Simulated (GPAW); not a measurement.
TbS:

```
CELL_PARAMETERS angstrom
0.00000 3.02980 3.02980
3.02980 0.00000 3.02980
3.02980 3.02980 0.00000
ATOMIC_POSITIONS crystal
Tb 0.00000 0.00000 0.00000
S 0.25000 0.25000 0.25000
```

The cell comes from a database or a generator and needn't be the stable form of this composition.

Program: GPAW 26.7.0. Alike in all runs: task single point; cell as given; k mesh 5 × 5 × 5; cutoff (eV) 800; smearing gaussian 0.05 eV.

Question: Order these runs on this cell by their pressure, lowest first.
A. level LDA+U; potentials or basis the program's PAW data sets (release 1.2.1) made for this functional, pw; spin collinear, random start; U Tb f U = 4 eV
B. level r2SCAN+U; potentials or basis GPAW PAW data sets (gpaw-data 1.2.1), pw; spin collinear, zero start; U Tb f U = 2 eV; fixed moment (μB) 0.0
C. level LDA+U; potentials or basis the program's PAW data sets (release 1.2.1) made for this functional, pw; spin off; U Tb f U = 8 eV

Answer: A (-0.9 GPa), C (1.0 GPa), B (6.7 GPa).

Caveats: one-centre terms of the f shell are cut off; the magnetic or orbital state may not be the lowest (some runs); the run has no moments, though such compounds are often magnetic (some runs); a magnetic state may lie lower (some runs); the PAW data sets were made with another functional, which shifts forces and pressure a little (some runs); the total moment is fixed, so each spin has its own Fermi level (some runs).

Wall times with 2 atoms in the input: LDA+U single point (2 runs), 18 to 25 s each; r2SCAN+U single point, 81 s. They ran on one thread of Intel Xeon 6975P-C (Granite Rapids). The times give a sense of scale, and aren't a controlled comparison. The hosts were shared with other jobs, which can slow a run.
